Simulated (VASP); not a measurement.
# GeSi in VASP: how settings move the PBE single point

The PBE single point of GeSi (zincblende), under +2.0 % equal strain in all directions is repeated with altered inputs. Which of them can be trusted? This is a trial cell built on a prototype, not taken from a measured structure, and it needn't be the compound's ground state.

The runs shown are made with VASP 6.6.1. PAW datasets, plane waves. Note: simulated data, non-magnetic, for a generated structure that need not be the stable one.

### Step 1. The system as given

The cell comes from an earlier relaxation with r2SCAN in another program.

The symmetry is F-43m (No. 216, cubic); conventional cell a = 5.656 Å, 22.61 Å³ an atom. Ge has 4 Si at 2.45 Å; Si has 4 Ge at 2.45 Å.

The structure in full:

```
CELL_PARAMETERS angstrom
0.00000 2.82778 2.82778
2.82778 0.00000 2.82778
2.82778 2.82778 0.00000
ATOMIC_POSITIONS crystal
Ge 0.00000 0.00000 0.00000
Si 0.25000 0.25000 0.25000
```

### Step 2. Baseline

Contents of INCAR:

```
ENCUT = 520.000000
SIGMA = 0.020000
EDIFF = 1.00e-07
GGA = PE
PREC = Accurate
IBRION = -1
ISIF = 2
ISMEAR = -1
NBANDS = 16
NELM = 120
NSW = 0
LASPH = .TRUE.
LCHARG = .FALSE.
LWAVE = .FALSE.
LREAL = .FALSE.
```

Contents of KPOINTS:

```
KPOINTS created by Atomic Simulation Environment
0
Gamma
8 8 8
0 0 0
```

Contents of POSCAR:

```
Ge Si
 1.0000000000000000
     0.0000000000000000    2.8277779008000001    2.8277779008000001
     2.8277779008000001    0.0000000000000000    2.8277779008000001
     2.8277779008000001    2.8277779008000001    0.0000000000000000
 Ge  Si
   1   1
Cartesian
  0.0000000000000000  0.0000000000000000  0.0000000000000000
  1.4138889504000001  1.4138889504000001  1.4138889504000001
```

A file KPOINTS_OPT adds named points for the levels; it doesn't enter the self-consistent loop.

Potentials: the recommended PBE PAW datasets, 18 valence electrons.

Launch:

```bash
> mpirun -np 1 vasp_std
```

### Step 3. Try 1

INCAR, as its differences from that of step 2:

```diff
@@ -9,3 +9,2 @@
 NBANDS = 16
-NELM = 120
 NSW = 0
@@ -14,2 +13,5 @@
 LWAVE = .FALSE.
-LREAL = .FALSE.
+LREAL = Auto
+NELECT = 18.02
+ALGO = All
+NELM = 97
```

KPOINTS is that of step 2.

POSCAR is that of step 2.

### Step 4. Try 2

INCAR, as its differences from that of step 2:

```diff
@@ -1,2 +1 @@
-ENCUT = 520.000000
 SIGMA = 0.020000
@@ -15 +14,2 @@
 LREAL = .FALSE.
+ENCUT = 200
```

KPOINTS is that of step 2.

POSCAR is that of step 2.

### Step 5. Try 3

INCAR, as its differences from that of step 2:

```diff
@@ -9,3 +9,2 @@
 NBANDS = 16
-NELM = 120
 NSW = 0
@@ -15 +14,3 @@
 LREAL = .FALSE.
+NELM = 80
+ICHARG = 11
```

KPOINTS is that of step 2.

POSCAR is that of step 2.

Before running it: what results should come out? Wanted: for each run, changed; ending; energy change; pressure; electronic steps; usable.

**Answer**, as computed:

| run | changed | ending | energy change (meV/atom) | pressure (GPa) | gap on the mesh (eV; negative: overlap) | electronic steps | time | usable |
| --- | --- | --- | --- | --- | --- | --- | --- | --- |
| ref. | – | converged | 0 | -2.2 | 0.68 | 12 | 24 s | yes |
| 1 | LREAL = Auto, NELECT = 18.02, ALGO = All, NELM = 97 | converged | – | -1.5 | – | 16 | 41 s | no |
| 2 | ENCUT = 200 | converged | 922.5 | -75.2 | 0.65 | 14 | 7 s | no |
| 3 | ICHARG = 11 | refused | – | – | – | – | 1.1 s | no |

Of 3 altered inputs, 1 gave no result, 2 ended normally on a faulty or unsound input.
